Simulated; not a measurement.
The calculation used DFT PBE, scalar-relativistic, plane waves, PAW. Settings: cutoff 420 eV, Γ-centred meshes spaced at most about 0.3 Å⁻¹, and about 0.25 Å⁻¹ or finer for metals (2π included), Gaussian smearing. No spin polarisation.

The zero of energy is the elements' standard structures at the same level (O₂ as a molecule); no fitted shifts are applied.

These are static total energies at zero pressure. The comparison covers the computed candidates alone. These runs have no spin–orbit coupling, which can matter for Sb.

A search for Sb2O gave 12 distinct relaxed structures. Coordination counts O atoms around Sb (those within 1.25 times the shortest such distance or 1.15 times the sum of covalent radii, 1.27 where that leaves under three; the shortest distance is added where it exceeds 1.18 times the sum of covalent radii). Cells relaxed within their symmetry can be saddle points.

Q: Which structure of Sb2O came out lowest?

A: The one with space group I4/mmm (No. 139), reached from: random cell. It has a = 4.402 Å, c = 7.990 Å, 25.8 Å³/atom, no gap on the mesh. Sb has 1 O at 1.98 Å; around O lie 2 Sb at 1.98 Å. Its energy over the elements is −0.39 eV/atom. Whether it is stable depends on the other phases of the system, which aren't compared here. An observed structure of this formula, if there is one, may be missing.

```
CELL_PARAMETERS angstrom
-2.20076 2.20076 3.99488
2.20076 -2.20076 3.99488
2.20076 2.20076 -3.99488
ATOMIC_POSITIONS crystal
Sb 0.25201 0.25201 0.00000
Sb 0.74799 0.74799 0.00000
O 0.50000 0.50000 0.00000
```

Q: How much higher is the I4/mmm structure with 19.5 Å³/atom and coordination Sb 4 from 2.7 Å (reached from: MnAu2 type (I4/mmm))?

A: 0.47 eV/atom. It has no gap on its mesh.

Q: How much higher is the Cc structure with 26.1 Å³/atom and coordination Sb 1 (reached from: Ag2S type (P1), changed on relaxing)?

A: 14 meV/atom. It has no gap on its mesh. It holds Sb–Sb bonds in all directions (shortest 2.92 Å).

Some candidate types were left out of the draw beforehand, so a known form may be missing.
